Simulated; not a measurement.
FeBiO₃ under strain: Fe-57 Mössbauer parameters

Cell: a diffraction structure from the COD, relaxed with PBE at fixed cell and then changed (z stretched by 1 %, ions relaxed).

```yaml
crystal:
  lattice:
    - [5.57690, 0.00000, 0.00000]
    - [-2.78835, 4.82991, 0.00000]
    - [-0.00005, -3.21919, 4.66365]
  atoms:
    - { symbol: Fe, position: [0.69017, 0.81987, 0.79211] }
    - { symbol: Fe, position: [0.19020, 0.81986, 0.29211] }
    - { symbol: Bi, position: [0.91401, 0.26748, 0.46355] }
    - { symbol: Bi, position: [0.41397, 0.26748, 0.96355] }
    - { symbol: O, position: [0.97659, 0.79582, 0.60331] }
    - { symbol: O, position: [0.52547, 0.94152, 0.60325] }
    - { symbol: O, position: [0.47656, 0.94152, 0.10325] }
    - { symbol: O, position: [0.37972, 0.34470, 0.60326] }
    - { symbol: O, position: [0.02548, 0.34470, 0.10326] }
    - { symbol: O, position: [0.87973, 0.79581, 0.10330] }
```

Atoms are numbered from 1 in the order listed; like atoms form one site, named after its first atom.

The numbers come from a DFT calculation (PBE, plane waves and PAW, scalar-relativistic, collinear spin, 420 eV cutoff, Γ-centred 7×8×7 k-points, Fermi–Dirac smearing 0.02 eV). Start moments as typed (μB): 5 on each Fe, none on the rest. The program fits them to the shells of the files, so those used differ somewhat.

Isomer shifts (against α-Fe) follow from the electron density at the nucleus, δ = α(ρ − ρ₀), with α = -0.366 mm s⁻¹ a₀³ and ρ₀ = 14904.00 a₀⁻³ from a line fitted to 10 measured compounds at this level of theory (rms miss 0.11 mm/s). ΔE_Q = ½eQV_zz(1 + η²/3)^½ with Q = 0.160 b for the 14.4 keV state. B_c is the Fermi-contact field along the atom's own moment; orbital and dipolar fields are not included.

Task: Where do the absorption lines lie when the magnetic splitting is averaged out (above the ordering temperature, with the gradients of this state)?

Result: Fe (2 atoms a cell): δ = 0.57, |ΔE_Q| = 0.43 mm/s, a doublet at 0.35 and 0.79 mm/s.

Task: And the six lines of Fe from the contact field alone, leaving the quadrupole term aside?

Result: With |B_c| = 34.0 T and nuclear moments 0.090604 and -0.15532 μN the lines lie at -4.91, -2.60, -0.30, 1.43, 3.74, 6.05 mm/s, in the ratio 3:2:1:1:2:3 for a powder. High-spin Fe(III) in oxides shows about 50 T, so a measured sextet would be far wider.

The moments were started parallel, and the run ended with some of them reversed. With these PAW files V_zz is typically within 2 to 3 % of all-electron values, but misses above 10 % occur on Fe. The magnetic order is the one that the run reached from its start moments, not necessarily the measured one. Semilocal functionals underestimate the core's spin polarisation, so contact fields of ionic iron come out too small in magnitude.

Run time: the run behind this (10 atoms in its input) took 5.5 min of wall time on 4 threads of Intel Xeon Platinum 8488C (Sapphire Rapids), with a peak memory of 3.3 GiB. Launch command: `dft run input.yaml --threads 4 --pin off --max-ram 8192MiB --backend cpu --events-out ev --progress --plain --runs-dir out`. The host was shared, and the program was a development build.
